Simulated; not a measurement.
Method: DFT PBE, scalar-relativistic, plane waves, PAW. Settings: cutoff 420 eV, Γ-centred meshes spaced at most about 0.3 Å⁻¹ (2π included), Gaussian smearing. No spin polarisation in the final relaxations.

Temperature and zero-point effects are left out.

Two relaxed structures of SnGeTe₂:

A.

Space group Pmc2_1 (No. 26). a = 4.342 Å, b = 4.737 Å, c = 12.147 Å, α = 90.00°, β = 90.00°, γ = 90.00°
```json
{"atom": "Sn", "site": "2a", "symmetry": "m..", "x": "0.0000", "y": "0.1497", "z": "0.6166"}
{"atom": "Ge", "site": "2b", "symmetry": "m..", "x": "0.5000", "y": "0.3647", "z": "0.3725"}
{"atom": "Te", "site": "2a", "symmetry": "m..", "x": "0.0000", "y": "0.2474", "z": "0.8631"}
{"atom": "Te", "site": "2b", "symmetry": "m..", "x": "0.5000", "y": "0.2804", "z": "0.1478"}
```

B.

Space group P2_1/m (No. 11). a = 4.512 Å, b = 4.379 Å, c = 12.449 Å, α = 90.00°, β = 90.28°, γ = 90.00°
```json
{"atom": "Sn", "site": "2e", "symmetry": "m", "x": "0.7426", "y": "0.7500", "z": "0.6266"}
{"atom": "Ge", "site": "2e", "symmetry": "m", "x": "0.6740", "y": "0.7500", "z": "0.1233"}
{"atom": "Te", "site": "2e", "symmetry": "m", "x": "0.7427", "y": "0.7500", "z": "0.8820"}
{"atom": "Te", "site": "2e", "symmetry": "m", "x": "0.7505", "y": "0.7500", "z": "0.3668"}
```

**Question.** Which is lower in energy, and by how much?

**Answer.** B is lower, by 21 meV/atom. A has space group Pmc2_1 (No. 26), 31.2 Å³/atom and a gap of 0.23 eV on its mesh; B has Sn and Ge ordered on rock salt sites, space group P2_1/m (No. 11), 30.7 Å³/atom and a gap of 0.36 eV. Counting Te atoms around Ge and Sn (those within 1.25 times the shortest such distance or 1.15 times the sum of covalent radii, 1.27 where that leaves under three; a plus sign parts nearer from farther groups), A has Sn 3+3, Ge 3 and B has Sn 6, Ge 4+2. Both come from invented guesses. A third cell relaxed alike, in Pm, lies 5 meV/atom below the lower of the two.

Weakly bound directions are ill-defined at this level, which has no dispersion term (Pmc2_1), and this can change margins and order among such cells. These runs have no spin–orbit coupling, which can matter for Te. Kohn–Sham gaps at this level usually fall short of measured ones. The missing spin–orbit coupling can work the other way here. Cells relaxed within their symmetry can be saddle points.

Cost: 3 of the runs behind this (PBE cell relaxation; inputs of 4 to 8 atoms) needed 9.1 to 28 min of wall time each, on one thread of Intel Xeon at 2.5 GHz (Skylake/Cascade Lake). Launch command: `dft run input.yaml --threads 1 --pin off --max-ram 2560MiB --backend cpu --events-out ev --progress --plain --runs-dir out`. The hosts were shared, and the program was a development build.
